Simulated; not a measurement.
All numbers below come from DFT PBE, scalar-relativistic, plane waves, PAW. Cutoff 420 eV, Γ-centred meshes of about 0.25 Å⁻¹ or finer for metals and 0.3 Å⁻¹ for insulators (2π included), Gaussian smearing. These runs have no spin polarisation.

This relaxed Ti2BN cell comes from a structure search over trial cells.

```
Ti B N
1.0
     1.56989   -8.60841    0.00000
     1.56989    8.60841    0.00000
     0.00000    0.00000    3.01532
Ti B N
4 2 2
Cartesian
  1.5699 -3.3167 2.2615
  1.5699 7.3664 0.7538
  1.5699 3.3167 0.7538
  1.5699 -7.3664 2.2615
  1.5699 -0.4681 2.2615
  1.5699 0.4681 0.7538
  1.5699 5.3553 0.7538
  1.5699 -5.3553 2.2615
```

**Question.** Is it a true minimum?

**Answer.** As far as tested, yes. The phonons at Γ show no imaginary mode. (Phonon run: 10×10×10 k mesh, Gaussian smearing of 0.10 eV.) After random moves of the atoms it relaxes back. Other q points weren't tested. The optical modes at Γ run from 174 to 812 cm⁻¹. Around Ti on its first site lie 1 N at 2.04 Å, 4 N at 2.18 Å, 1 B at 2.85 Å and 10 Ti at 2.94–3.02 Å; Ti on its second site is surrounded by 1 N at 2.01 Å, 6 B at 2.31–2.32 Å and 8 Ti at 2.91–3.02 Å; B has 2 B at 1.77 Å and 6 Ti at 2.31–2.32 Å; N has 2 Ti at 2.01–2.04 Å and 4 Ti at 2.18 Å.

Phonons of metals hang on the k mesh and the smearing.

Wall times, where recorded: PBE cell relaxation (8 atoms), 10 min on one thread; PBE phonon run, 15 min on 3 threads. They ran on Intel Xeon at 2.5 GHz (Skylake/Cascade Lake). The times give a sense of scale, and aren't a controlled comparison. The hosts were shared with other jobs. The program was a development build.
